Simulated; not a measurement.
## Si started on a Zn site next to Zn started in the widest void in cubic perovskite KZnF3, 41 atoms, charge −1

Level of theory: DFT, PBEsol, PAW, plane waves.

Command:

```sh
dft run in.yaml --threads 7 --pin off --max-ram 13300MiB --runs-dir r --events-out ev --progress --plain
```

The input less its lattice and atoms (starting moments on atoms near the defect: 1 μB in all):

```yaml
crystal:
  symmetry: { detect: false }
kpoints:
  mp_grid: { grid: [1, 1, 1], shift: [0.25, 0.25, 0.25] }
hamiltonian:
  xc: pbesol
total_charge: -1
magnetization:
  spin_polarized: true
scf:
  occupations: { method: fermi_dirac, width: 0.01 }
relax:
  f_tol: 0.03
  max_steps: 80
  escape_saddle: false
  adjacent_minimum: "off"
output:
  forces: true
  eigenvalues: true
  populations: true
  charged_corrections: { epsilon: 8 }
```

Start:

```xyz
41
Lattice="8.1045 0.0000 0.0000 0.0000 8.1045 0.0000 0.0000 0.0000 8.1045" Properties=species:S:1:pos:R:3 pbc="T T T"
K     8.0760    0.0193    8.0929
K     8.0933    0.0122    4.0549
K     8.0966    4.0626    0.0038
K     8.0927    4.0752    4.0509
K     4.0535    8.0431    8.0707
K     4.0581    8.0978    4.0402
K     4.0467    4.0648    8.0870
K     4.0585    4.0339    4.0421
Si    2.0643    1.9940    2.0599
Zn    1.9929    2.0287    6.0575
Zn    2.0308    6.0795    2.0449
Zn    2.0503    6.0890    6.0858
Zn    6.0760    2.0065    1.9980
Zn    6.0714    2.0255    6.0953
Zn    6.0582    6.0958    2.0219
Zn    6.0685    6.1077    6.0374
Zn    4.0774    2.0246    4.0682
F     2.0370    2.0131    8.0992
F     2.0392    2.0293    4.0609
F     2.0066    6.0724    8.0744
F     2.0246    6.0937    4.0272
F     6.0888    2.0230    0.0342
F     6.0960    2.0133    4.0549
F     6.0995    6.1076    0.0212
F     6.0997    6.0886    4.0502
F     8.0816    2.0472    2.0284
F     0.0072    2.0271    6.0655
F     0.0278    6.0613    2.0474
F     8.0817    6.0903    6.0765
F     4.0694    2.0304    2.0221
F     4.0519    2.0447    6.0951
F     4.0551    6.0468    1.9811
F     4.0566    6.0788    6.0879
F     2.0442    8.0762    2.0093
F     2.0577    8.0901    6.0907
F     2.0327    4.0962    2.0577
F     2.0446    4.0457    6.0710
F     6.0941    0.0266    2.0334
F     6.0752    8.0989    6.0997
F     6.0673    4.0746    2.0592
F     6.0842    4.0837    6.0752
```

Steps:

| step | energy less the first (eV) | largest force component (eV/Å) |
| --- | --- | --- |
| start | 0.000 | 8.682 |
| 1 | -3.085 | 4.693 |
| 2 | -5.329 | 3.081 |
| 3 | -6.509 | 2.045 |
| 4 | -7.380 | 0.757 |
| 5 | -7.573 | 0.404 |
| 6 | -7.686 | 0.270 |
| 7 | -7.801 | 0.224 |
| 8 | -7.875 | 0.266 |
| 9 | -7.910 | 0.236 |
| 10 | -7.938 | 0.178 |
| 11 | -7.983 | 0.313 |
| 12 | -8.011 | 0.461 |
| 13 | -8.049 | 0.124 |
| 14 | -8.062 | 0.069 |
| 15 | -8.067 | 0.064 |
| 16 | -8.076 | 0.068 |
| 17 | -8.082 | 0.161 |
| 18 | -8.107 | 0.500 |
| 19 | -8.162 | 0.396 |
| 20 | -8.373 | 0.348 |
| 21 | -8.508 | 0.741 |
| 22 | -8.732 | 0.826 |
| 23 | -8.992 | 0.435 |
| 24 | -9.204 | 0.416 |
| 25 | -9.441 | 0.356 |
| 26 | -9.664 | 0.262 |
| 27 | -9.818 | 0.373 |
| 28 | -9.949 | 0.881 |
| 29 | -9.967 | 0.534 |
| 30 | -10.055 | 0.317 |
| 31 | -10.139 | 0.197 |
| 32 | -10.177 | 0.178 |
| 33 | -10.212 | 0.266 |
| 34 | -10.277 | 0.267 |
| 35 | -10.289 | 0.213 |
| 36 | -10.298 | 0.613 |
| 37 | -10.321 | 0.229 |
| 38 | -10.350 | 0.344 |
| 39 | -10.375 | 0.176 |
| 40 | -10.386 | 0.179 |
| 41 | -10.390 | 0.302 |
| 42 | -10.402 | 0.066 |
| 43 | -10.404 | 0.066 |
| 44 | -10.405 | 0.067 |
| 45 | -10.408 | 0.045 |
| 46 | -10.410 | 0.054 |
| 47 | -10.410 | 0.138 |
| 48 | -10.413 | 0.054 |
| 49 | -10.417 | 0.088 |
| 50 | -10.422 | 0.185 |
| 51 | -10.431 | 0.133 |
| 52 | -10.446 | 0.093 |
| 53 | -10.449 | 0.111 |
| 54 | -10.454 | 0.113 |
| 55 | -10.456 | 0.156 |
| 56 | -10.458 | 0.024 |
| 57 | -10.458 | 0.025 |

A structure on the way, about -5.33 eV from the start:

```
K Si Zn F
1.0
     8.10453    0.00000    0.00000
     0.00000    8.10453    0.00000
     0.00000    0.00000    8.10453
K Si Zn F
8 1 8 24
Direct
  0.99679 0.99664 0.99678
  0.99734 0.00023 0.50104
  0.99759 0.50471 0.99799
  0.99737 0.50244 0.50007
  0.50139 0.99606 0.99562
  0.49975 0.95803 0.49802
  0.50023 0.50214 0.99706
  0.49909 0.53473 0.49735
  0.25154 0.24781 0.25064
  0.24146 0.25063 0.75643
  0.24692 0.75059 0.24819
  0.24784 0.75104 0.75405
  0.75700 0.24890 0.24149
  0.75260 0.25058 0.75455
  0.75165 0.75098 0.24528
  0.75225 0.75183 0.74956
  0.50587 0.24778 0.50471
  0.24264 0.24881 0.00091
  0.22196 0.25108 0.50779
  0.24198 0.74991 0.99866
  0.24383 0.75193 0.49798
  0.76261 0.25072 0.99957
  0.77950 0.24981 0.49786
  0.75744 0.75217 0.00070
  0.75684 0.75065 0.49849
  0.99963 0.25238 0.24140
  0.99852 0.24995 0.76159
  0.00126 0.74942 0.24544
  0.99899 0.75077 0.75487
  0.50774 0.25130 0.21927
  0.49789 0.25298 0.77954
  0.50008 0.74761 0.23877
  0.49939 0.74949 0.75698
  0.24778 0.99705 0.24315
  0.24521 0.00061 0.75919
  0.24639 0.50659 0.24753
  0.24370 0.49876 0.75716
  0.75849 0.00281 0.24262
  0.75541 0.00071 0.75842
  0.75592 0.50034 0.24489
  0.75696 0.50116 0.75671
```

End:

```
K Si Zn F
1.0
     8.10453    0.00000    0.00000
     0.00000    8.10453    0.00000
     0.00000    0.00000    8.10453
K Si Zn F
8 1 8 24
Direct
  0.99457 0.00014 0.01488
  0.01010 0.97561 0.53301
  0.02238 0.55352 0.00852
  0.00945 0.50177 0.57830
  0.55343 0.94746 0.98622
  0.53985 0.95769 0.52962
  0.52149 0.49821 0.01089
  0.49756 0.50330 0.49434
  0.16972 0.30121 0.26882
  0.27829 0.23861 0.78139
  0.27989 0.85220 0.25624
  0.27267 0.74553 0.75801
  0.68195 0.22804 0.28176
  0.75889 0.23933 0.75693
  0.77521 0.72673 0.26739
  0.77051 0.73253 0.76301
  0.40642 0.13095 0.23964
  0.12745 0.28498 0.06244
  0.21988 0.30065 0.47963
  0.27847 0.75899 0.99888
  0.26278 0.73299 0.51720
  0.75846 0.21932 0.99337
  0.79364 0.24878 0.51880
  0.77455 0.73968 0.00894
  0.77652 0.71827 0.51990
  0.02179 0.43909 0.29396
  0.03480 0.22363 0.75853
  0.02929 0.76711 0.25421
  0.01947 0.75780 0.76988
  0.40590 0.20575 0.98065
  0.51262 0.24805 0.68686
  0.52175 0.73511 0.26391
  0.52344 0.72415 0.75455
  0.02732 0.15152 0.29670
  0.28390 0.99437 0.73291
  0.30051 0.46576 0.23436
  0.26651 0.48852 0.77912
  0.76914 0.96720 0.27701
  0.76526 0.98180 0.75083
  0.72766 0.48783 0.25214
  0.77328 0.48799 0.78457
```

The run converged.

Time: 6.6 min of wall time on 7 threads of a Neoverse-V2 processor, on a host shared with other runs; peak host memory 1.7 GiB.

(1) How much energy did the relaxation gain, and which atom moved most?

The moment started at 1 μB and ended at 1.0 μB; no other spin state is shown. The one k point has no symmetry partners, which can distort the end along one axis.

Results:

(1) 10.46 eV in 57 steps, from a start with small random displacements (neighbours that lie too close to an added atom are first pushed off) (the gain also holds any tilting of the ideal host); atom 17 (Zn) moved 2.46 Å, the median atom 0.36 Å (drift of the whole cell removed).
